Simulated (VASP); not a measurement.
# Au: how does this run end? (nudged elastic band)

Au, defect, 15 atoms in the cell. PBE, nudged elastic band; PAW potentials Au (PBE set).

INCAR.step1:
```
SYSTEM = Au
ALGO = Normal ; EDIFF = 1E-6
EDIFFG = -0.02 ; ENCUT = 250
IBRION = 2 ; ISIF = 2
ISMEAR = 1 ; KPAR = 6
LASPH = .TRUE. ; LCHARG = .FALSE.
LREAL = .FALSE. ; LWAVE = .FALSE.
NELM = 100 ; NSW = 100
POTIM = 0.5 ; PREC = Normal
SIGMA = 0.1
```

INCAR.step3:
```
SYSTEM = Au
ALGO = Normal ; EDIFF = 1E-6
EDIFFG = -0.05 ; ENCUT = 250
IBRION = 1 ; IMAGES = 3
ISMEAR = 1 ; KPAR = 2
LASPH = .TRUE. ; LCHARG = .FALSE.
LREAL = .FALSE. ; LWAVE = .FALSE.
NELM = 100 ; NSW = 4
POTIM = 0.3 ; PREC = Normal
SIGMA = 0.1 ; SPRING = -5
```

KPOINTS:
```
k-points
0
Gamma
  4 4 4
```

00/POSCAR:
```
Au
1.0
   -4.0700000000      4.0700000000      4.0700000000
    4.0700000000     -4.0700000000      4.0700000000
    4.0700000000      4.0700000000     -4.0700000000
Au
15
Direct
    0.5000000000      0.5000000000      0.0000000000
    0.5000000000      0.0000000000      0.5000000000
    0.0000000000      0.5000000000      0.5000000000
    0.4911506097      0.2455753048      0.2455753048
    0.0000000000      0.7544246952      0.2455753048
    0.0000000000      0.2455753048      0.7544246952
    0.5088493903      0.7544246952      0.7544246952
    0.2455753048      0.4911506097      0.2455753048
    0.7544246952      0.0000000000      0.2455753048
    0.7544246952      0.5088493903      0.7544246952
    0.2455753048      0.0000000000      0.7544246952
    0.2455753048      0.2455753048      0.4911506097
    0.7544246952      0.7544246952      0.5088493903
    0.7544246952      0.2455753048      0.0000000000
    0.2455753048      0.7544246952      0.0000000000
```

01/POSCAR:
```
Au
1.0
   -4.0700000000      4.0700000000      4.0700000000
    4.0700000000     -4.0700000000      4.0700000000
    4.0700000000      4.0700000000     -4.0700000000
Au
15
Direct
    0.5092257559      0.5040359908      0.0051891944
    0.5092257559      0.0051892961      0.5040360925
    0.0056805350      0.5028404367      0.5028404367
    0.3790635038      0.1898184814      0.1898184814
    0.0085302144      0.7573407216      0.2511895483
    0.0085302144      0.2511894363      0.7573406096
    0.5153335576      0.7573642529      0.7573642529
    0.2558563977      0.4992274653      0.2517181080
    0.7602361979      0.0059138067      0.2510203553
    0.7602417237      0.5092112539      0.7543232561
    0.2558709123      0.0041462250      0.7566609003
    0.2558563976      0.2517181074      0.4992274658
    0.7602417247      0.7543232566      0.5092112544
    0.7602361969      0.2510203548      0.0059138062
    0.2558709123      0.7566609008      0.0041462245
```

02/POSCAR:
```
Au
1.0
   -4.0700000000      4.0700000000      4.0700000000
    4.0700000000     -4.0700000000      4.0700000000
    4.0700000000      4.0700000000     -4.0700000000
Au
15
Direct
    0.5170268996      0.5068019379      0.0102251058
    0.5170268996      0.0102249574      0.5068017896
    0.0113478126      0.5056721268      0.5056721268
    0.2665413206      0.1332735354      0.1332735354
    0.0158776265      0.7596953025      0.2561824652
    0.0158776265      0.2561823204      0.7596951577
    0.5216259202      0.7608111804      0.7608111804
    0.2664019166      0.5065461403      0.2577029265
    0.7672670185      0.0105146339      0.2557000844
    0.7672670828      0.5115669009      0.7567523522
    0.2664019293      0.0086990004      0.7598560941
    0.2664019151      0.2577029258      0.5065461396
    0.7672670828      0.7567523529      0.5115669002
    0.7672670185      0.2557000837      0.0105146346
    0.2664019308      0.7598560948      0.0086990012
```

03/POSCAR:
```
Au
1.0
   -4.0700000000      4.0700000000      4.0700000000
    4.0700000000     -4.0700000000      4.0700000000
    4.0700000000      4.0700000000     -4.0700000000
Au
15
Direct
    0.5247924192      0.5093216702      0.0154710135
    0.5247924192      0.0154709013      0.5093215581
    0.0179908926      0.5092980641      0.5092980641
    0.1542404023      0.0768607702      0.0768607702
    0.0240969370      0.7626262714      0.2614712239
    0.0240969370      0.2614711246      0.7626261721
    0.5276437846      0.7638217644      0.7638217644
    0.2774509386      0.5100029530      0.2625155217
    0.7731322350      0.0156344392      0.2607410256
    0.7731267758      0.5123905759      0.7575025727
    0.2774631547      0.0149427302      0.7674359389
    0.2774509375      0.2625155212      0.5100029524
    0.7731267758      0.7575025731      0.5123905753
    0.7731322350      0.2607410251      0.0156344397
    0.2774631557      0.7674359394      0.0149427308
```

04/POSCAR:
```
Au
1.0
   -4.0700000000      4.0700000000      4.0700000000
    4.0700000000     -4.0700000000      4.0700000000
    4.0700000000      4.0700000000     -4.0700000000
Au
15
Direct
    0.5333333333      0.5122419914      0.0210913419
    0.5333333333      0.0210913419      0.5122419914
    0.0244839829      0.5122419914      0.5122419914
    0.0421826838      0.0210913419      0.0210913419
    0.0333333333      0.7666666667      0.2666666667
    0.0333333333      0.2666666667      0.7666666667
    0.5333333333      0.7666666667      0.7666666667
    0.2877580086      0.5122419914      0.2666666667
    0.7789086581      0.0210913419      0.2666666667
    0.7789086581      0.5122419914      0.7578173162
    0.2877580086      0.0210913419      0.7755160171
    0.2877580086      0.2666666667      0.5122419914
    0.7789086581      0.7578173162      0.5122419914
    0.7789086581      0.2666666667      0.0210913419
    0.2877580086      0.7755160171      0.0210913419
```

POSCAR.step1:
```
Au
1.0
   -4.0700000000      4.0700000000      4.0700000000
    4.0700000000     -4.0700000000      4.0700000000
    4.0700000000      4.0700000000     -4.0700000000
Au
15
Direct
    0.5000000000      0.5000000000      0.0000000000
    0.5000000000      0.0000000000      0.5000000000
    0.0000000000      0.5000000000      0.5000000000
    0.5000000000      0.2500000000      0.2500000000
    0.0000000000      0.7500000000      0.2500000000
    0.0000000000      0.2500000000      0.7500000000
    0.5000000000      0.7500000000      0.7500000000
    0.2500000000      0.5000000000      0.2500000000
    0.7500000000      0.0000000000      0.2500000000
    0.7500000000      0.5000000000      0.7500000000
    0.2500000000      0.0000000000      0.7500000000
    0.2500000000      0.2500000000      0.5000000000
    0.7500000000      0.7500000000      0.5000000000
    0.7500000000      0.2500000000      0.0000000000
    0.2500000000      0.7500000000      0.0000000000
```

POSCAR.step2:
```
Au
1.0
   -4.0700000000      4.0700000000      4.0700000000
    4.0700000000     -4.0700000000      4.0700000000
    4.0700000000      4.0700000000     -4.0700000000
Au
15
Direct
    0.5000000000      0.5000000000      0.0000000000
    0.5000000000      0.0000000000      0.5000000000
    0.0000000000      0.5000000000      0.5000000000
    0.0000000000      0.0000000000      0.0000000000
    0.0000000000      0.7500000000      0.2500000000
    0.0000000000      0.2500000000      0.7500000000
    0.5000000000      0.7500000000      0.7500000000
    0.2500000000      0.5000000000      0.2500000000
    0.7500000000      0.0000000000      0.2500000000
    0.7500000000      0.5000000000      0.7500000000
    0.2500000000      0.0000000000      0.7500000000
    0.2500000000      0.2500000000      0.5000000000
    0.7500000000      0.7500000000      0.5000000000
    0.7500000000      0.2500000000      0.0000000000
    0.2500000000      0.7500000000      0.0000000000
```

Commands (each step's output is kept before the next begins):
```
cat potpaw_PBE.64/Au/POTCAR > POTCAR
cp INCAR.step1 INCAR
cp POSCAR.step1 POSCAR
mpirun -np 6 vasp_std > vasp.out
cp POSCAR.step2 POSCAR
mpirun -np 6 vasp_std > vasp.out
# 00 and 04 hold the relaxed ends; the images between are interpolated (pair-distance (IDPP))
cp INCAR.step3 INCAR
mpirun -np 6 vasp_std > vasp.out
```

## Answer

NSW stops the run before it has reached its goal.

Cause: too few ionic steps. NSW ends the run before it has reached its goal, and VASP stops without an error.

Changes that mend it:
```
(step 3)
- NSW = 4
+ NSW = 100
```

Timing: 3 timed runs behind this (inputs of 15 atoms; 1 unconverged or failed) lasted 3 min to 2.3 h of wall time each, on 6 MPI ranks of Intel Xeon 6975P-C (Granite Rapids). For example: PBE path search, 7.8 min; PBE relaxation, 2.3 h. Each time covers all that its run computed. The hosts were shared with other jobs, which can slow a run.
